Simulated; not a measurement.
# SnCl2 (CdI2 type): G0W0 against its settings

SnCl2 (CdI2 type), relaxed with r2SCAN+rVV10; one-shot G0W0 without spin-orbit coupling. Note: simulated data, non-magnetic, for a generated structure that need not be the stable one.

```cif
data_structure
_symmetry_space_group_name_H-M 'P 1'
_symmetry_Int_Tables_number 1
_cell_length_a 4.2303
_cell_length_b 4.2303
_cell_length_c 5.7343
_cell_angle_alpha 90.000
_cell_angle_beta 90.000
_cell_angle_gamma 120.000
_cell_volume 88.87
loop_
_atom_site_label
_atom_site_type_symbol
_atom_site_fract_x
_atom_site_fract_y
_atom_site_fract_z
_atom_site_occupancy
Sn1 Sn 0.00000 0.00000 0.00000 1
Cl1 Cl 0.33333 0.66667 0.25955 1
Cl2 Cl 0.66667 0.33333 0.74045 1
```

Gaps are read over the mesh points alone. G0W0 values are finite-basis, finite-mesh values.
```json
{"start": "PBE", "potentials": "PAW", "frequency model": "contour deformation", "mesh": "6×6×2", "empty bands": "144", "screening cutoff (eV)": "80", "Kohn-Sham gap (eV)": "2.04", "G0W0 gap (eV)": "3.12", "rough cost": "70 core-seconds"}
{"start": "PBE", "potentials": "PAW", "frequency model": "contour deformation", "mesh": "6×6×2", "empty bands": "334", "screening cutoff (eV)": "140", "Kohn-Sham gap (eV)": "2.04", "G0W0 gap (eV)": "3.26", "rough cost": "6 core-minutes"}
{"start": "PBE", "potentials": "PAW", "frequency model": "contour deformation", "mesh": "6×6×2", "empty bands": "614", "screening cutoff (eV)": "210", "Kohn-Sham gap (eV)": "2.04", "G0W0 gap (eV)": "3.36", "rough cost": "30 core-minutes"}
{"start": "HSE06", "potentials": "PAW", "frequency model": "contour deformation", "mesh": "6×6×2", "empty bands": "334", "screening cutoff (eV)": "140", "Kohn-Sham gap (eV)": "2.85", "G0W0 gap (eV)": "3.68", "rough cost": "11 core-minutes"}
{"start": "LDA", "potentials": "PAW", "frequency model": "contour deformation", "mesh": "6×6×2", "empty bands": "334", "screening cutoff (eV)": "140", "Kohn-Sham gap (eV)": "1.85", "G0W0 gap (eV)": "3.21", "rough cost": "7 core-minutes"}
{"start": "r2SCAN", "potentials": "PAW", "frequency model": "contour deformation", "mesh": "6×6×2", "empty bands": "334", "screening cutoff (eV)": "140", "Kohn-Sham gap (eV)": "2.29", "G0W0 gap (eV)": "3.47", "rough cost": "7 core-minutes"}
{"start": "PBE", "potentials": "PAW", "frequency model": "Godby-Needs pole", "mesh": "6×6×2", "empty bands": "334", "screening cutoff (eV)": "140", "Kohn-Sham gap (eV)": "2.04", "G0W0 gap (eV)": "3.23", "rough cost": "11 core-minutes"}
{"start": "PBE", "potentials": "PAW", "frequency model": "contour deformation", "mesh": "6×6×4", "empty bands": "144", "screening cutoff (eV)": "80", "Kohn-Sham gap (eV)": "2.04", "G0W0 gap (eV)": "3.12", "rough cost": "4 core-minutes"}
{"start": "PBE", "potentials": "norm-conserving", "frequency model": "contour deformation", "mesh": "6×6×2", "empty bands": "334", "screening cutoff (eV)": "140", "Kohn-Sham gap (eV)": "2.05", "G0W0 gap (eV)": "3.26", "rough cost": "10 core-minutes"}
```

G0W0 moves the gap on the mesh from 2.04 eV (PBE) to 3.36 eV (H to A). Renormalisation factors Z lie between 0.72 and 0.81.

Raising bands and cutoff together moves the gap by +0.14 eV (80 to 140 eV), then +0.10 eV (140 to 210 eV); the last step is still large, so the basis limit isn't reached. Starting from HSE06 (2.85 eV against PBE's 2.04 eV) gives 3.68 eV, +0.42 eV from G0W0@PBE at the same screening cutoff. Starting from LDA (1.85 eV against PBE's 2.04 eV) gives 3.21 eV, -0.05 eV from G0W0@PBE at the same screening cutoff. Starting from r2SCAN (2.29 eV against PBE's 2.04 eV) gives 3.47 eV, +0.21 eV from G0W0@PBE at the same screening cutoff. The Godby-Needs plasmon pole differs from contour deformation by -0.03 eV. A 6×6×4 mesh in place of 6×6×2 changes the opening over PBE by 0.00 eV (the gap on the mesh by 0.00 eV). Norm-conserving potentials (wave cutoff 980 eV against 420 eV) shift the quasiparticle gap by 0.00 eV and the PBE gap by +0.01 eV. r2SCAN runs take a wave cutoff of 500 eV.

Hardware used for the timed runs behind this: 2 threads of Arm Neoverse V2. The hosts were shared with other jobs. The program was a development build.
